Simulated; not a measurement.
**MnB2H8: a ladder of calculations**

Cell of run 1: a structure deposited in the COD whose atoms were relaxed with PBE, the cell held.

```
CELL_PARAMETERS angstrom
5.55260 0.00000 0.00000
0.00000 5.55260 0.00000
0.00000 0.00000 6.07271
ATOMIC_POSITIONS crystal
Mn 0.00000 0.00000 0.50000
Mn 0.50000 0.50000 0.00000
B 0.25221 0.24779 0.25000
B 0.24779 0.74779 0.75000
B 0.74779 0.75221 0.25000
B 0.75221 0.25221 0.75000
H 0.22100 0.03094 0.21993
H 0.03094 0.77900 0.78007
H 0.77900 0.96906 0.21993
H 0.96906 0.22100 0.78007
H 0.27900 0.53094 0.71993
H 0.46906 0.27900 0.28007
H 0.72100 0.46906 0.71993
H 0.53094 0.72100 0.28007
H 0.35433 0.82833 0.91260
H 0.82833 0.64567 0.08740
H 0.64567 0.17167 0.91260
H 0.17167 0.35433 0.08740
H 0.14567 0.32833 0.41260
H 0.67167 0.14567 0.58740
H 0.85433 0.67167 0.41260
H 0.32833 0.85433 0.58740
```

Sites (sets of like atoms) are named by element and the number of their first atom in this list.

All runs are DFT with the program (plane waves and PAW, scalar-relativistic unless spin–orbit coupling is named, Γ-centred meshes, Fermi–Dirac smearing where given) in this cell. Start moments of run 1 as typed (μB): 5 -5 0 0 0 0 0 0 0 0 0 0 0 0 0 0 0 0 0 0 0 0 by atom.

Run 1: PBE, antiparallel start moments, at the relaxed atoms; 420 eV, 5×5×5 k-points, smearing 0.02 eV.
Run 2: PBE+U, antiparallel start moments, at the relaxed atoms; 420 eV, 5×5×5 k-points, smearing 0.02 eV (U = 4.9 eV on Mn d).
Run 3: r2SCAN, antiparallel start moments, at the relaxed atoms; 500 eV, 5×5×5 k-points, smearing 0.02 eV.

```tsv
run	Mn V_zz (η)	B V_zz (η)	H15 V_zz (η)	absolute moment (μB)
1	-0.89 (0.00)	0.46 (0.04)	1.64 (0.21)	9.6
2	-0.76 (0.00)	0.50 (0.03)	1.61 (0.24)	9.9
3	?	?	?	?
```

V_zz in 10²¹ V/m²; 3 of the 4 sets of like atoms are followed.

Task: Estimate the row of run 3.

Result: Mn: -0.85 (0.00); B: 0.41 (0.05); H15: 1.63 (0.22); absolute moment (μB): 9.8. It lies nearest to run 1, from whose tensors on these sites it differs by 0.06 at most (largest principal value of the difference, on B). Taken one at a time, the Hubbard term moves the tensors on these sites by up to 0.13 (largest principal value of the change, on Mn), the functional (r2SCAN with its higher cutoff) by 0.06 (B).

The lattice is static: at room temperature BH₄ may turn and average the couplings of its hydrogen. The magnetic order is the one that the run reached from its start moments, not necessarily the measured one. In run 3 the program didn't check the stability of the electronic state in full, so a lower one may lie near.

Timing: 3 timed runs behind this (inputs of 22 atoms) took 78 s to 3.1 min of wall time each, on one thread of Arm Neoverse V2. Launch command: `dft run input.yaml --threads 1 --pin off --max-ram 3072MiB --backend cpu --events-out ev --progress --plain --runs-dir out`. The hosts were shared, and the program was a development build.
